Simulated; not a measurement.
Structure search for NdC2

Method: DFT PBE, scalar-relativistic, plane waves, PAW, and for the lanthanide a 4f-in-core norm-conserving potential. Settings: cutoff 660 eV, Γ-centred meshes spaced at most about 0.3 Å⁻¹, and about 0.25 Å⁻¹ or finer for metals (2π included), Gaussian smearing. No spin polarisation.

Energies over the elements count from the elements' standard structures at the same level, with no fitted energy shifts.

All energies are static (0 K, no zero-point motion). Larger cells and other orderings weren't all tried, so the list isn't exhaustive. In I4/mmm, Immm, Cmmm, P6/mmm at 12.1 Å³/atom, P6/mmm at 35.6 Å³/atom and others an odd number of valence electrons (the lanthanide is held trivalent, its 4f shell in the core) allows no gap without spin; another valence of the lanthanide, a larger cell or a magnetic state could open one. The reference form of C is held partly by dispersion forces, which this level lacks.

Invented guesses were relaxed alike, and ends that match in structure were merged. ΔE counts from the first row. Coordination counts C atoms around Nd (those within 1.25 times the shortest such distance or 1.15 times the sum of covalent radii, 1.27 where that leaves under three; a plus sign parts nearer from farther groups). The ends were matched against large subsets of the Crystallography Open Database and the Materials Project, so a missing match doesn't prove that a structure is unreported.

| # | reached from | type and space group | atoms | Å³/atom | coordination | ΔE (meV/atom) | gap on mesh (eV) | in databases | checks |
| --- | --- | --- | --- | --- | --- | --- | --- | --- | --- |
| 1 | ErAu2 type (I4/mmm) | CaC2, I4/mmm (No. 139) | 3 | 15.9 | Nd 10 | 0 | 0.00 | matches a COD cell | no imaginary mode at Γ (other wave vectors untested) |
| 2 | LaC2 type (Immm) | Immm (No. 71) | 3 | 16.5 | Nd 8 | 72 | 0.00 | no match | - |
| 3 | CsO2 type (Cmmm) | Cmmm (No. 65) | 3 | 14.4 | Nd 12 | 264 | 0.00 | no match | - |
| 4 | HfBe2 type (P6/mmm) | AlB2, P6/mmm (No. 191) | 3 | 12.1 | Nd 12 | 1092 | 0.00 | no match | - |
| 5 | random cell | P6/mmm (No. 191) | 3 | 35.6 | Nd 2 | 1509 | 0.00 | no match | - |
| 6 | random cell | F-43m (No. 216) | 3 | 15.4 | Nd 4+6 | 1804 | 0.00 | no match | - |
| 7 | TbIr2 type (Fd-3m) | cubic Laves (C15), Fd-3m (No. 227) | 6 | 12.9 | Nd 12 | 2066 | 0.00 | no match | - |

The lowest: Space group I4/mmm (No. 139), tetragonal, a = 3.841 Å, c = 6.458 Å. Nd is surrounded by 2 C at 2.58 Å and 8 C at 2.79 Å; C has 1 C at 1.30 Å, 1 Nd at 2.58 Å and 4 Nd at 2.79 Å. Its energy over the elements is −0.12 eV/atom. It is a structure that the Crystallography Open Database (COD) lists.

```yaml
crystal:
  lattice:
    - [-1.92045, 1.92045, 3.22924]
    - [1.92045, -1.92045, 3.22924]
    - [1.92045, 1.92045, -3.22924]
  atoms:
    - { symbol: Nd, position: [0.00000, 0.00000, 0.00000] }
    - { symbol: C, position: [0.60032, 0.60032, 0.00000] }
    - { symbol: C, position: [0.39968, 0.39968, 0.00000] }
```

The second: Space group Immm (No. 71), orthorhombic, a = 3.917 Å, b = 4.801 Å, c = 5.280 Å. Nd has 8 C at 2.63–2.72 Å; C is surrounded by 1 C at 1.30 Å and 4 Nd at 2.63–2.72 Å. Counting C atoms around Nd, the first has Nd 10 and the second has Nd 8. The first and the second both hold C–C pairs. Cells relaxed within their symmetry can be saddle points. Some candidate types were left out of the draw beforehand, so a known form may be missing.

The lanthanide is trivalent by construction, without f bands, f moments or other valences. The reference runs of the other elements, and any phases without the lanthanide, used 420 eV, which shifts energies against them by under 10 meV/atom. The lanthanide's reference is the lowest of its hcp, dhcp and fcc cells.
